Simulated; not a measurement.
An input:

```yaml
crystal:
  lattice:
    - [2.3324620846, 0.0, 0.0]
    - [0.0, 2.3324620846, 0.0]
    - [0.0, 0.0, 2.3324620846]
  atoms:
    - { symbol: Mn, position: [0.0, 0.0, 0.0], spin: 3.0 }
hamiltonian:
  xc: r2scan
  pseudopotentials:
    kind: paw
    paw:
      Mn: "pseudopotentials/Mn.paw"
basis:
  ecutwfc: 500
  fft_grid_basis: typed
kpoints:
  mp_grid: { grid: [13, 13, 13], shift: [0, 0, 0] }
magnetization:
  spin_polarized: true
scf:
  occupations: { method: fermi_dirac, width: 0.05 }
relax:
  max_steps: 60
  f_tol: 0.01
  cell: {}
output:
  write_density: true
  write_potential: true
  elf: true
  volumetric_format: npy
```

and its output:

```
Engine: dft, x86_64-unknown-linux-gnu
Pseudopotentials: kind: paw
Pseudopotential: Mn, paw, valence charge 15, recommended cutoff 500 eV (meta_gga) 
Functional definition: r2SCAN
  parameter k0 = 0.174
  parameter k1 = 0.065
  parameter a1 = 4.9479
  exchange = r2scan_x(k0 = k0, k1 = k1, a1 = a1)
  correlation = r2scan_c
Crystal: 1 atoms, lattice volume = 12.689 Å³
Basis set: ecut = 500 eV, 341 PW (Γ), exchange–correlation on 72×72×72 points (64 copies of the dense FFT grid, shifted against one another)
Bands: 13, of which v1, the nominal top of the filled ones, is band 8 counted from 1 (7 counted from 0)
Symmetry: 48 space group operations
Space group: Pm-3m (ITA 221), of the structure as read, at distance tolerance 2.3e-5 Å
Magnetic group: BNS 221.92 (UNI 1594), of the structure as read, at distance tolerance 2.3e-5 Å
k-points: 84 of 2197
Non-local potential: Mn, projectors of the file, l = 0: 3, l = 1: 2, l = 2: 3, l = 3: 1
PAW form: soft (Blöchl's): semilocal exchange-correlation on the pseudo side does not see the compensation charge
PAW frozen core: Mn, regenerated for the run's functional (the file was generated under x = pbe(κ = 0.804, μ = 0.2195149727645171), c = pbe(β = 0.06672455060314922))
PAW one-centre angular grid: Mn, 590 points (default); XC on 160 Gauss nodes
Initial density: superposition of atomic densities (chi_scale 0.1, normalization cell)
Starting moments: Σ|m| = 3 μB on 1 of 1 site
Initial wavefunctions: pseudopotential atomic-orbital guess
Functional: x = r2scan, c = r2scan; τ floored in thin density (d = 2e-4 eV/Å³)
SCF iter   1: F=—  HF=-3901.627333 eV  |F-HF|=—  |Δ(HF+E_count)|=         —  Δρ=4.82e-2 (↑4.82e-2 ↓3.59e-2)  dr2=5.13e-1  dr2_τ=6.73e-3  dr2_m=4.77e-2  M=2.708 μB ∫|m|=2.731 μB  β_m=1.00  ethr=3.10e-3  ⟨swp⟩=4.1  Hψ=10309  notcnv=0
Mixer restart at iter 1: flushing history
SCF iter   2: F=—  HF=-3901.710124 eV  |F-HF|=—  |Δ(HF+E_count)|=   8.28e-2  Δρ=1.98e-2 (↑8.32e-3 ↓1.98e-2)  dr2=2.14e-2  dr2_τ=1.88e-3  dr2_m=1.66e-2  M=2.699 μB ∫|m|=2.760 μB  β_m=1.00  ethr=3.10e-3  ⟨swp⟩=2.0  Hψ=4248  notcnv=0  defer=149  κ⁻¹=1.0e0(r=1)
SCF iter   3: F=—  HF=-3902.571632 eV  |F-HF|=—  |Δ(HF+E_count)|=         —  Δρ=1.65e-1 (↑1.65e-1 ↓1.04e-1)  dr2=4.85e-1  dr2_τ=3.08e-2  dr2_m=2.03e0  M=1.434 μB ∫|m|=1.515 μB  β_m=1.00  ethr=1.43e-4  ⟨swp⟩=2.0  Hψ=4297  notcnv=0  defer=149
Mixer restart at iter 3: flushing history
...
SCF iter   9: F=-3902.684715 eV  HF=-3902.684715 eV  |F-HF|=1.36e-12  |Δ(HF+E_count)|=  4.55e-12  Δρ=3.52e-8 (↑3.52e-8 ↓2.44e-8)  dr2=2.79e-13  dr2_τ=8.59e-16  dr2_m=4.32e-15  M=1.717 μB ∫|m|=1.815 μB  ethr=1.00e-12  ⟨swp⟩=3.5  Hψ=7625  notcnv=0
SCF 2 converged in 9 iterations: F = -3902.684715 eV  dr2 = 2.79e-13
relax step   2: F+E_penalty+E_count = -3902.68471520 eV  Δ(F+E_penalty+E_count) = -2.693e-9 eV  max|allowed force component| = 0.000e0 eV/Å  Δτ_max = 0.0000 Å  P = -0.005 GPa  Ω = 12.689 Å³  stress off target by 5.36e-3 GPa  SCF on the basis re-selected at this cell (its energy is not comparable with the rows above)  (9 SCF iters)
basis re-selected at this cell: Δ(F+E_penalty+E_count) = -2.693e-9 eV, ΔP = -0.002 GPa vs the last step (what re-selecting the basis moved, of the pressure what is left beyond the Pulay correction that the steps carried, after the strain that the cell walked since its last selection, with what the two solves' SCF thresholds leave and, on support functions, any second-order correction that the steps lacked; it is no measure of the basis error at this ecutwfc). This SCF's stress stands 5.36e-3 GPa from its target on what of the cell is left free (relax.cell.stress_tol is 5.00e-2 GPa) and its largest allowed force component is 0.00e0 eV/Å (relax.f_tol is 1.00e-2 eV/Å): within both
SCF converged after 9 iterations
Stability not checked: this state was not tested for a lower state beside it, because the mixer in use, unlike msr1, does not test its closes by its own steps (another_mixer; see scf.mixing.algorithm and scf.lower_state_search)
Magnetization: 1.7173 μB (8.3587 up, 6.6413 down)
Absolute magnetization: 1.8149 μB (∫|ρ↑−ρ↓|, with the PAW one-centre terms)
Spin contamination: 0.0469 ħ² per cell (⟨S²⟩ above its minimum at these occupations)
Per-site moments (μB) at R_I (Å): [(1.698712938122662, 0.9621406098974999)]
Free energy (F): -3902.684715 eV
Harris-Foulkes:  -3902.684715 eV  (|F-HF|=1.36e-12)
Internal energy: -3902.670942 eV  (E = F + TS)
E sigma→0 (E₀):  -3902.677829 eV
Entropy (-TS):   -0.013773 eV (-13.773 meV/atom)
Fermi energy:    16.701572 eV
--- Per-component energies (eV) ---
  E_band       = -223.582556
  E_kinetic    = 308.188047
  E_local      = -1817.667436  (includes V_loc(G=0)·N_el)
  E_nonlocal   = 244.261982
  E_hartree    = 754.433833
  E_xc         = -110.113380
  E_vxc        = -162.451005  (∫ρ·V_xc dr)
  E_paw        = -1310.908531  (= ΣΔE_a)
  E_vpaw       = -316.076818  (= ΣTr[D̂ρ^β])
  E_aug_tail   = -0.000004  (compensation charges beyond the density's cutoff)
  E_vtau       = 11.294984  (kinetic-family band-sum trace: ∫τ·v_τ [+ j·A + Jᵃ·Aᵃ] dr)
  E_ewald      = -1970.582410
  E_core_change = -0.283043  (= ΣΔE_core)
  E_smearing   = -0.013773  (= −TS)
  E_closure    = -0.000000  (closes the sum)
  Σ components = -3902.684715   (vs F -3902.684715, Δ=0.00e0)
--- Forces (eV/Å), atoms counted from 1 ---
  atom   1  Mn    -0.00000000     0.00000000    -0.00000000
  max |Σ_I F_I| component: 2.26e-31 eV/Å
--- Stress (GPa, compression-positive) ---
       -0.005358       0.000000       0.000000
       -0.000000      -0.005358       0.000000
        0.000000       0.000000      -0.005358
  P = ⅓ Tr σ = -0.0054 GPa (-0.054 kbar)
--- Band table (eV; the first three rows and the last of 168) ---
  k-point 0 ↑: bands = ["-66.4318", "-33.5010", "-33.5010", "-33.5010", "8.7627", "12.9639", "12.9639", "17.2521", "17.2521", "17.2521", "36.8888", "36.8888", "36.8888"]
  k-point 1 ↑: bands = ["-66.4258", "-33.5435", "-33.4973", "-33.4973", "8.9537", "12.9999", "13.0851", "17.1484", "17.1484", "17.2603", "35.0653", "37.1587", "37.1587"]
  k-point 2 ↑: bands = ["-66.4090", "-33.6605", "-33.4872", "-33.4872", "9.5026", "13.1006", "13.4351", "16.8693", "16.8693", "17.2831", "32.0526", "37.9366", "37.9366"]
  k-point 83 ↓: bands = ["-63.5287", "-31.5086", "-31.5069", "-31.5069", "15.0839", "15.2141", "15.2141", "20.4973", "20.4973", "28.7567", "30.2843", "31.1937", "31.1937"]
--- Relaxed structure (1 steps of the walk, 1 accepted, 1 SCFs on fresh bases) ---
  F+E_penalty+E_count = -3902.68471520 eV   max|allowed force component| = 0.000e0 eV/Å   (the final SCF, on the basis selected at the relaxed cell)
  cell:  # Å, volume = 12.6895 Å³
    - [2.3324620846, 0.0, 0.0]
    - [0.0, 2.3324620846, 0.0]
    - [0.0, 0.0, 2.3324620846]
  atoms:
    - { symbol: Mn, position: [0.0, 0.0, 0.0] }
```

Launched by

```sh
dft run input.yaml --threads 1 --pin off --max-ram 3584MiB --backend cpu --events-out ev --progress --plain --runs-dir out
```

On 1 thread of Intel(R) Xeon(R) Platinum 8259CL CPU @ 2.50GHz (Skylake/Cascade Lake) (shared host) this took about 24 s of wall time and 24 s of CPU time.
